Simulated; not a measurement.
# Structures of CdGe$_{3}$: which is lowest?

Plane-wave DFT with scalar-relativistic PAW potentials, cutoff 420 eV, Γ-centred meshes chosen by cell and gap, Gaussian smearing with energies taken to zero width. Every cell was relaxed (cell and atoms) in a run of its own, within the symmetry of its start. Functional: PBE.

Relaxed structures (starts from databases or built by putting these elements on another compound's sites):
A. Fm-3m, 4 atoms in the computed cell, a = 6.898 Å; sites (symmetry × multiplicity) Cd m-3m × 4, Ge -43m × 8 + m-3m × 4; start: built
B. I4/mmm, 4 atoms in the computed cell, a = 4.237 Å, c = 9.174 Å; sites (symmetry × multiplicity) Cd 4/mmm × 2, Ge -4m2 × 4 + 4/mmm × 2; start: built
C. Pm-3m, 4 atoms in the computed cell, a = 4.348 Å; sites (symmetry × multiplicity) Cd m-3m × 1, Ge 4/mm.m × 3; start: built

Problem. Rank them by energy. Could pressure change the order?

Solution.
```csv
structure,group,E − E(lowest) (meV/atom),V (Å³/atom),gap on mesh (eV)
B,I4/mmm,0.0,20.58,0.00
C,Pm-3m,2.5,20.56,0.00
A,Fm-3m,29.5,20.51,0.00
```

B and C are level within the 5 meV/atom that separate runs leave open. The two lowest differ in volume by under 3 %, too little for a first-order estimate of what pressure does to that pair (other pairs aren't weighed here). Other structures may lie lower than all of these, and vibrations aren't counted.

Run times: 3 timed runs behind this (PBE cell relaxation; inputs of 4 atoms) took 18 s to 3.5 min of wall time each, on one thread of Arm Neoverse V1 or Intel Xeon 6975P-C (Granite Rapids), where recorded. Some hosts were shared, and the program was a development build.
